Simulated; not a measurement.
Zr2Si4GePd: competing structures

All numbers below come from DFT PBE, scalar-relativistic, plane waves, PAW. All cells share a 420 eV cutoff and Γ-centred k meshes spaced at most about 0.3 Å⁻¹ (about 0.25 or finer for metals, 2π included). No spin polarisation.

Formation energies are uncorrected and refer to the elements' standard structures at the same level.

All energies are static (0 K, no zero-point motion). Larger cells and other orderings weren't all tried, so the list isn't exhaustive.

Invented guesses were relaxed alike, and ends that match in structure were merged. ΔE counts from the first row. Coordination counts Pd, Si or Zr atoms around Ge (for each partner element, those within 1.25 times its shortest distance or 1.15 times the sum of covalent radii, where it is the nearest in units of that sum or under 1.3; a plus sign parts groups by distance over the sum of covalent radii). The ends were matched against large subsets of the Crystallography Open Database and the Materials Project, so a missing match doesn't prove that a structure is unreported.

```tsv
#	reached from	type and space group	atoms	Å³/atom	coordination	ΔE (meV/atom)	gap on mesh (eV)	in databases
1	a cell proposed by chemical analogy	Pmmn (No. 59)	16	17.3	Ge 7	0	0.00	no match
2	K2SnHgSe4 type (I-42m)	I-42m (No. 121)	8	16.6	Ge 8+4	29	0.00	no match
3	a cell proposed by chemical analogy	Amm2 (No. 38)	8	17.6	Ge 9	47	0.00	no match
4	a cell proposed by chemical analogy	P4/mmm (No. 123)	8	16.6	Ge 4	107	0.00	no match
5	random cell	P4/mmm (No. 123)	8	16.8	Ge 2+8	144	0.00	no match
```

The lowest: Space group Pmmn (No. 59), orthorhombic, a = 3.654 Å, b = 3.875 Å, c = 19.547 Å. Zr on its first site is surrounded by 6 Si at 2.79–2.81 Å and 4 Pd at 3.08 Å; Zr on its second site is surrounded by 6 Si at 2.80–2.85 Å and 4 Ge at 3.09 Å; Si on its first site has 4 Pd at 2.44–2.45 Å and 4 Si at 2.67 Å; Ge has 3 Si at 2.44–2.56 Å, 4 Zr at 3.09 Å and 2 Si at 3.10 Å; around Pd lie 5 Si at 2.38–2.45 Å and 4 Zr at 3.08 Å; 3 more sites not described. Its energy over the elements is −0.39 eV/atom. Whether it is stable depends on the other phases of the system, which aren't compared here. An observed structure of this formula, if there is one, may be missing.

```
Zr Si Ge Pd
1.0
     3.65353    0.00000    0.00000
     0.00000    3.87515    0.00000
     0.00000    0.00000   19.54666
Zr Si Ge Pd
4 8 2 2
Direct
  0.50000 0.00000 0.15901
  0.00000 0.50000 0.84099
  0.00000 0.00000 0.68705
  0.50000 0.50000 0.31295
  0.00000 0.00000 0.00387
  0.50000 0.50000 0.99613
  0.00000 0.50000 0.20114
  0.50000 0.00000 0.79887
  0.50000 0.00000 0.52109
  0.00000 0.50000 0.47891
  0.00000 0.00000 0.26804
  0.50000 0.50000 0.73196
  0.00000 0.00000 0.39296
  0.50000 0.50000 0.60704
  0.50000 0.00000 0.92046
  0.00000 0.50000 0.07954
```

The second: Space group I-42m (No. 121), tetragonal, a = 5.966 Å, c = 7.460 Å. Zr has 8 Si at 2.84–2.85 Å, 2 Ge at 2.98 Å and 2 Pd at 2.98 Å; Si has 1 Pd at 2.52 Å, 1 Ge at 2.53 Å, 4 Zr at 2.84–2.85 Å, 4 Si at 3.04 Å, 1 Ge at 3.13 Å and 1 Pd at 3.14 Å; Ge is surrounded by 4 Si at 2.53 Å, 4 Zr at 2.98 Å and 4 Si at 3.13 Å; around Pd lie 4 Si at 2.52 Å, 4 Zr at 2.98 Å and 4 Si at 3.14 Å. Counting Pd, Si or Zr atoms around Ge, the first has Ge 7 and the second has Ge 8+4. The first holds Si–Si chains (shortest 2.34 Å); in the second the shortest Si–Si distance is 3.04 Å. Cells relaxed within their symmetry can be saddle points.

```cif
data_structure
_symmetry_space_group_name_H-M 'I-42m'
_symmetry_Int_Tables_number 121
_cell_length_a 5.9664
_cell_length_b 5.9664
_cell_length_c 7.4599
_cell_angle_alpha 90.000
_cell_angle_beta 90.000
_cell_angle_gamma 90.000
_cell_volume 265.56
loop_
_atom_site_label
_atom_site_type_symbol
_atom_site_symmetry_multiplicity
_atom_site_Wyckoff_symbol
_atom_site_fract_x
_atom_site_fract_y
_atom_site_fract_z
_atom_site_occupancy
Zr1 Zr 4 c 0.00000 0.50000 0.00000 1
Si1 Si 8 i 0.79837 0.20163 0.75079 1
Ge1 Ge 2 b 0.00000 0.00000 0.50000 1
Pd1 Pd 2 a 0.00000 0.00000 0.00000 1
```

Some candidate types were left out of the draw beforehand, so a known form may be missing.
